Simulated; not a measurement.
# SrF2: the cost of one run

Program: an electronic-structure code. Level of theory: DFT r2SCAN, scalar-relativistic, plane waves, PAW. These are calculated values, not measurements.

## Step 1: The system as given

It takes space group Fm-3m (No. 225, cubic). Conventional cell: a = 5.800 Å, b = 5.800 Å, c = 5.800 Å, α = 90.00°, β = 90.00°, γ = 90.00°. Sr (site symmetry m-3m) has 8 F at 2.51 Å as nearest neighbours. F (site symmetry -43m) is surrounded by 4 Sr at 2.51 Å.

Structure file:

```cif
data_structure
_symmetry_space_group_name_H-M 'Fm-3m'
_symmetry_Int_Tables_number 225
_cell_length_a 5.7996
_cell_length_b 5.7996
_cell_length_c 5.7996
_cell_angle_alpha 90.000
_cell_angle_beta 90.000
_cell_angle_gamma 90.000
_cell_volume 195.07
loop_
_atom_site_label
_atom_site_type_symbol
_atom_site_symmetry_multiplicity
_atom_site_Wyckoff_symbol
_atom_site_fract_x
_atom_site_fract_y
_atom_site_fract_z
_atom_site_occupancy
Sr1 Sr 4 a 0.00000 0.00000 0.00000 1
F1 F 8 c 0.25000 0.75000 0.75000 1
```

The structure comes from the Crystallography Open Database.

## Step 2: A distortion that keeps the symmetry

Against the listed cell: strain xx, yy, zz, yz, xz, xy = -2.6, -2.6, -2.6, +0.0, +0.0, +0.0 %.

Input file input.yaml:

```yaml
crystal:
  lattice:
    - [0.0, 2.824202214, 2.824202214]
    - [2.824202214, 0.0, 2.824202214]
    - [2.824202214, 2.824202214, 0.0]
  atoms:
    - { symbol: Sr, position: [0.0, 0.0, 0.0] }
    - { symbol: F, position: [0.25, 0.25, 0.25] }
    - { symbol: F, position: [0.75, 0.75, 0.75] }
basis:
  ecutwfc: 500
kpoints:
  mp_grid: { grid: [8, 8, 8] }
hamiltonian:
  xc: r2scan
scf:
  occupations: { method: gaussian, width: 0.02 }
output:
  forces: true
  stress: true
  eigenvalues: true
```

Command:

```
$ dft run input.yaml --threads 1 --pin off --max-ram 3584MiB --backend cpu --events-out ev --progress --plain --runs-dir out
```

What time and memory should one allow on 1 thread of Arm Neoverse V2, shared host?

About 2.6 s, with a peak of 0.4 GiB.
